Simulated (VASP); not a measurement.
# LiF in VASP: relaxation of the atoms with PBE

Aim: the relaxation of the atoms of LiF with PBE.

All numbers are computed with VASP 6.6.1; they aren't measurements. Logs are shortened: lines on timing, memory, paths and dates and some standing lists are left out, and cuts for length are marked.

## (1) Starting point

The cell holds a slab with vacuum, 8 atoms: a = 2.843 Å, b = 2.843 Å, c = 20.030 Å, α = 90.00°, β = 90.00°, γ = 90.00°.

The cell was built by a generator and needn't be a form met in nature.

## (2) Relaxation of the atoms, PBE

Input file INCAR:

```
SYSTEM = LiF
PREC = Accurate
ENCUT = 520
EDIFF = 1E-6
ISMEAR = 0
SIGMA = 0.03
LREAL = .False.
LASPH = .True.
NELM = 120
ALGO = Normal
ISIF = 2
LWAVE = .False.
LCHARG = .False.
LDIPOL = .True.
IDIPOL = 3
DIPOL = 0.5 0.5 0.500
GGA = PE
IBRION = 2
NSW = 90
EDIFFG = -0.01
KPAR = 2
```

Input file KPOINTS:

```
regular mesh
0
Gamma
  9 9 1
  0 0 0
```

Input file POSCAR:

```
LiF
1.0
    2.8425693000      0.0000000000      0.0000000000
    0.0000000000      2.8425693000      0.0000000000
    0.0000000000      0.0000000000     20.0300000000
Li F
4 4
Direct
    0.0000000000      0.0000000000      0.3494757900
    0.5000000000      0.5000000000      0.4498252600
    0.0000000000      0.0000000000      0.5501747400
    0.5000000000      0.5000000000      0.6505242100
    0.5000000000      0.5000000000      0.3494757900
    0.0000000000      0.0000000000      0.4498252600
    0.5000000000      0.5000000000      0.5501747400
    0.0000000000      0.0000000000      0.6505242100
```

Potentials or basis: VASP PAW PBE potentials, release 64 (Li_sv, F).

Launch:

```sh
cat potpaw_PBE.64/Li_sv/POTCAR potpaw_PBE.64/F/POTCAR > POTCAR
mpirun -np 2 vasp_std > vasp.out
```

OUTCAR:

```text
SYSTEM = LiF
   PREC = Accurate
   ENCUT = 520
   EDIFF = 1E-6
   ISMEAR = 0
   LREAL = .False.
   LASPH = .True.
   NELM = 120
   ISIF = 2
   GGA = PE
   IBRION = 2
   NSW = 90
   EDIFFG = -0.01

 ion  position               nearest neighbor table
   1  0.000  0.000  0.349-   6 2.01   5 2.01   5 2.01   5 2.01   5 2.01
   2  0.500  0.500  0.450-   5 2.01   6 2.01   6 2.01   6 2.01   6 2.01   7 2.01
   3  0.000  0.000  0.550-   8 2.01   7 2.01   7 2.01   7 2.01   7 2.01   6 2.01
   4  0.500  0.500  0.651-   7 2.01   8 2.01   8 2.01   8 2.01   8 2.01
   5  0.500  0.500  0.349-   2 2.01   1 2.01   1 2.01   1 2.01   1 2.01
   6  0.000  0.000  0.450-   1 2.01   2 2.01   2 2.01   2 2.01   2 2.01   3 2.01
   7  0.500  0.500  0.550-   4 2.01   3 2.01   3 2.01   3 2.01   3 2.01   2 2.01
   8  0.000  0.000  0.651-   3 2.01   4 2.01   4 2.01   4 2.01   4 2.01

  LATTYP: Found a simple tetragonal cell.
 ALAT       =     2.8425693000
 C/A-ratio  =     7.0464421043

  Lattice vectors:

 A1 = (   2.8425693000,   0.0000000000,   0.0000000000)
 A2 = (   0.0000000000,   2.8425693000,   0.0000000000)
 A3 = (   0.0000000000,   0.0000000000,  20.0300000000)

Analysis of symmetry for initial positions (statically):
=====================================================================
 Subroutine PRICEL returns:
 Original cell was already a primitive cell.

 Routine SETGRP: Setting up the symmetry group for a
 simple tetragonal supercell.

 Subroutine GETGRP returns: Found 16 space group operations
 (whereof  8 operations were pure point group operations)
 out of a pool of 16 trial point group operations.

The static configuration has the point symmetry C_4v.
 The point group associated with its full space group is D_4h.

Analysis of symmetry for dynamics (positions and initial velocities):
=====================================================================
 Subroutine PRICEL returns:
 Original cell was already a primitive cell.

 Routine SETGRP: Setting up the symmetry group for a
 simple tetragonal supercell.

 Subroutine GETGRP returns: Found 16 space group operations
 (whereof  8 operations were pure point group operations)
 out of a pool of 16 trial point group operations.

The dynamic configuration has the point symmetry C_4v.
 The point group associated with its full space group is D_4h.

 Subroutine INISYM returns: Found 16 space group operations
 (whereof  8 operations are pure point group operations),
 and found     1 'primitive' translations

----------------------------------------------------------------------------------------

                                     Primitive cell

  volume of cell :     161.8464

  direct lattice vectors                    reciprocal lattice vectors
     2.842569300  0.000000000  0.000000000     0.351794414  0.000000000  0.000000000
     0.000000000  2.842569300  0.000000000     0.000000000  0.351794414  0.000000000
     0.000000000  0.000000000 20.030000000     0.000000000  0.000000000  0.049925112

  length of vectors
     2.842569300  2.842569300 20.030000000     0.351794414  0.351794414  0.049925112

  position of ions in fractional coordinates (direct lattice)
     0.000000000  0.000000000  0.349475790
     0.500000000  0.500000000  0.449825260
     0.000000000  0.000000000  0.550174740
     0.500000000  0.500000000  0.650524210
     0.500000000  0.500000000  0.349475790
     0.000000000  0.000000000  0.449825260
     0.500000000  0.500000000  0.550174740
     0.000000000  0.000000000  0.650524210

  ion indices of the primitive-cell ions
   primitive index   ion index
                 1           1
                 2           2
                 3           3
                 4           4
                 5           5
                 6           6
[... 54 lines left out ...]
 SYSTEM =  LiF
   PREC   = accura    normal or accurate (medium, high low for compatibility)
   ISTART =      0    job   : 0-new  1-cont  2-samecut
   ICHARG =      2    charge: 1-file 2-atom 10-const
   ISPIN  =      1    spin polarized calculation?
   LNONCOLLINEAR =      F non collinear calculations
   LSORBIT =      F    spin-orbit coupling
   LASPH  =      T    aspherical Exc in radial PAW
   ENCUT  =  520.0 eV  38.22 Ry    6.18 a.u.   5.29  5.29 37.24*2*pi/ulx,y,z
   NELM   =    120;   NELMIN=  2; NELMDL= -5     # of ELM steps
   EDIFF  = 0.1E-05   stopping-criterion for ELM
   LREAL  =      F    real-space projection
   EDIFFG = -.1E-01   stopping-criterion for IOM
   NSW    =     90    number of steps for IOM
   IBRION =      2    ionic relax: 0-MD 1-quasi-New 2-CG
   NFREE  =      1    steps in history (QN), initial steepest desc. (CG)
   ISIF   =      2    stress and relaxation
   ISYM   =      2    0-nonsym 1-usesym 2-fastsym
   POTIM  = 0.5000    time-step for ionic-motion
   TEBEG  =    0.0;   TEEND  =   0.0 temperature during run
   PSTRESS=    0.0 pullay stress
   NELECT =      40.0000    total number of electrons
   NUPDOWN=      -1.0000    fix difference up-down
   EMIN   =  10.00;   EMAX   =-10.00  energy-range for DOS
   EFERMI =   0.00;   METHOD = LEGACY
   ISMEAR =     0;   SIGMA  =   0.03  broadening in eV -4-tet -1-fermi 0-gaus
   EFERMI_NEDOS =   21; number of points for ismear=-14 and -15
   IALGO  =     38    algorithm
   IMIX   =      4    mixing-type and parameters
     AMIX     =   0.40;   BMIX     =  1.00
     AMIX_MAG =   1.60;   BMIX_MAG =  1.00
  volume/ion in A,a.u.               =      20.23       136.52
  Fermi-wavevector in a.u.,A,eV,Ry     =   1.027371  1.941449 14.360818  1.055490
  Thomas-Fermi vector in A             =   2.161312
   LORBIT       =      0    0 simple, 1 ext, 2 COOP (PROOUT), +10 PAW based schemes
   GGA     = PE    functional components
   LHFCALC =     F    Hartree Fock is set to
   AEXX    =    0.0000 exact exchange contribution
   IVDW    =     0    specifies the selected vdW correction
   LEPSILON=     F    determine dielectric tensor
   LRPA    =     F    only Hartree local field effects (RPA)
 conjugate gradient relaxation of ions
 non-spin polarized calculation
 Gauss-broadening in eV      SIGMA  =   0.03
  energy-cutoff  :      520.00
  volume of cell :      161.85
 maximum number of plane-waves:      4405
 NGX is ok and might be reduce to    24
   NGX = 11   NGY = 11   NGZ = 75

--------------------------------------- Ionic step        1  -------------------------------------------

 number of electron      39.9999993 magnetization

 Free energy of the ion-electron system (eV)
  ---------------------------------------------------
  ext. energy  EPLUGINS =         0.00000000
  ---------------------------------------------------
  free energy    TOTEN  =       -38.25297353 eV

  energy without entropy =      -38.25297353  energy(sigma->0) =      -38.25297353

------------------------ aborting loop because EDIFF is reached ----------------------------------------

  FORCE on cell =-STRESS in cart. coord.  units (eV):
  Direction    XX          YY          ZZ          XY          YZ          ZX
  --------------------------------------------------------------------------------------
  -------------------------------------------------------------------------------------
  Total       -0.6449486     -0.6449486      0.5121476      0.0000000      0.0000000      0.0000000
  in kB       -6.3845843     -6.3845843      5.0699380      0.0000000      0.0000000      0.0000000
  external PRESSURE =      -2.5664102 kB  Pullay stress =       0.0000000 kB
[... 107 lines left out ...]
  FREE ENERGIE OF THE ION-ELECTRON SYSTEM (eV)
  ---------------------------------------------------
  free  energy   TOTEN  =       -38.2751914207 eV

  energy  without entropy=      -38.2751914207  energy(sigma->0) =      -38.27519142

[... ionic steps 4 to 9 ...]

--------------------------------------- Ionic step       10  -------------------------------------------

 number of electron      40.0000024 magnetization

------------------------ aborting loop because EDIFF is reached ----------------------------------------
[... 37 lines left out ...]
--------------------------------------- Ionic step       11  -------------------------------------------

 number of electron      40.0000036 magnetization

 dipolmoment           0.000000      0.000000      0.000000 electrons x Angstroem

------------------------ aborting loop because EDIFF is reached ----------------------------------------

  FORCE on cell =-STRESS in cart. coord.  units (eV):
  Direction    XX          YY          ZZ          XY          YZ          ZX
  --------------------------------------------------------------------------------------
  -------------------------------------------------------------------------------------
  Total       -0.8986243     -0.8986243     -0.1682302      0.0000000      0.0000000      0.0000000
  in kB       -8.8958139     -8.8958139     -1.6653731      0.0000000      0.0000000      0.0000000
  external PRESSURE =      -6.4856670 kB  Pullay stress =       0.0000000 kB
[... 29 lines left out ...]
--------------------------------------- Ionic step       12  -------------------------------------------

 number of electron      40.0000040 magnetization

 dipolmoment           0.000000      0.000000     -0.000000 electrons x Angstroem

 Free energy of the ion-electron system (eV)
  ---------------------------------------------------
  ext. energy  EPLUGINS =         0.00000000
  ---------------------------------------------------
  free energy    TOTEN  =       -38.28045489 eV

  energy without entropy =      -38.28045489  energy(sigma->0) =      -38.28045489

 E-fermi :  -4.6638     XC(G=0):  -4.6382

 val. band max:       -4.9337739967   @ k =   0.4444   0.0000   0.0000
 cond. band min:       1.9176900993   @ k =   0.0000   0.0000   0.0000
 fundamental gap:      6.8514640960
 Fermi energy:        -4.6637816572

 k-point     1 :       0.0000    0.0000    0.0000
  band No.  band energies     occupation
      1     -46.1172      2.00000
      2     -46.1153      2.00000
      3     -46.0493      2.00000
      4     -46.0199      2.00000
      5     -24.9762      2.00000
      6     -24.6845      2.00000
[... 409 lines left out ...]
     24       9.3725      0.00000
     25       9.6810      0.00000

------------------------ aborting loop because EDIFF is reached ----------------------------------------

 vacuum level on the upper side and lower side of the slab       (xc-potential included)        -0.126        -0.126

  FORCE on cell =-STRESS in cart. coord.  units (eV):
  Direction    XX          YY          ZZ          XY          YZ          ZX
  --------------------------------------------------------------------------------------
  -------------------------------------------------------------------------------------
  Total       -0.9187230     -0.9187230     -0.2149621      0.0000000      0.0000000      0.0000000
  in kB       -9.0947779     -9.0947779     -2.1279887      0.0000000      0.0000000      0.0000000
  external PRESSURE =      -6.7725148 kB  Pullay stress =       0.0000000 kB
[... 23 lines left out ...]
  FREE ENERGIE OF THE ION-ELECTRON SYSTEM (eV)
  ---------------------------------------------------
  free  energy   TOTEN  =       -38.2804548941 eV

  energy  without entropy=      -38.2804548941  energy(sigma->0) =      -38.28045489

 reached required accuracy - stopping structural energy minimisation

 vacuum level on the upper side and lower side of the slab         2.658         2.658
```

It took 6.5 min on 2 MPI ranks of Intel Xeon Platinum 8259CL at 2.50GHz (Skylake/Cascade Lake), shared host; peak memory 0.29 GiB.

What came out:

```yaml
Free_energy: -38.2805 eV
Energy_gained_by_relaxing: 3.4 meV/atom
Ionic_steps: 12
Largest_force_after_relaxing: 0.007 eV/Å
Band_gap_on_the_k_mesh: 6.85 eV, indirect (least direct gap 6.98 eV)
```

Forces in eV/Å, atoms in the order of the input:
```
Li   0.000  0.000 -0.006
Li   0.000  0.000 -0.004
Li   0.000  0.000  0.004
Li   0.000  0.000  0.006
F    0.000  0.000  0.007
F    0.000  0.000  0.003
F    0.000  0.000 -0.003
F    0.000  0.000 -0.007
```

The path:
```
step  energy change (eV)  largest force (eV/Å)  pressure (GPa)
   1              0.0000                0.3776           -0.26
   2             -0.0158                0.2148           -0.30
   3             -0.0222                0.0838           -0.35
   4             -0.0232                0.0542           -0.37
   5             -0.0239                0.0517           -0.39
   6             -0.0240                0.0639           -0.40
   7             -0.0247                0.0471           -0.43
   8             -0.0261                0.0294           -0.50
   9             -0.0263                0.0300           -0.53
  10             -0.0270                0.0207           -0.59
  11             -0.0274                0.0105           -0.65
  12             -0.0275                0.0070           -0.68
```

Final structure:
```
Li F
1.0
     2.84257    0.00000    0.00000
     0.00000    2.84257    0.00000
     0.00000    0.00000   20.03000
Li F
4 4
Direct
  0.00000 0.00000 0.34855
  0.50000 0.50000 0.44820
  0.00000 0.00000 0.55180
  0.50000 0.50000 0.65145
  0.50000 0.50000 0.34516
  0.00000 0.00000 0.44883
  0.50000 0.50000 0.55117
  0.00000 0.00000 0.65484
```

Caveat: the cutoff is under 1.25 times the usual one of these potentials, so pressure, stress and relaxed cells hold a basis-set (Pulay) error.
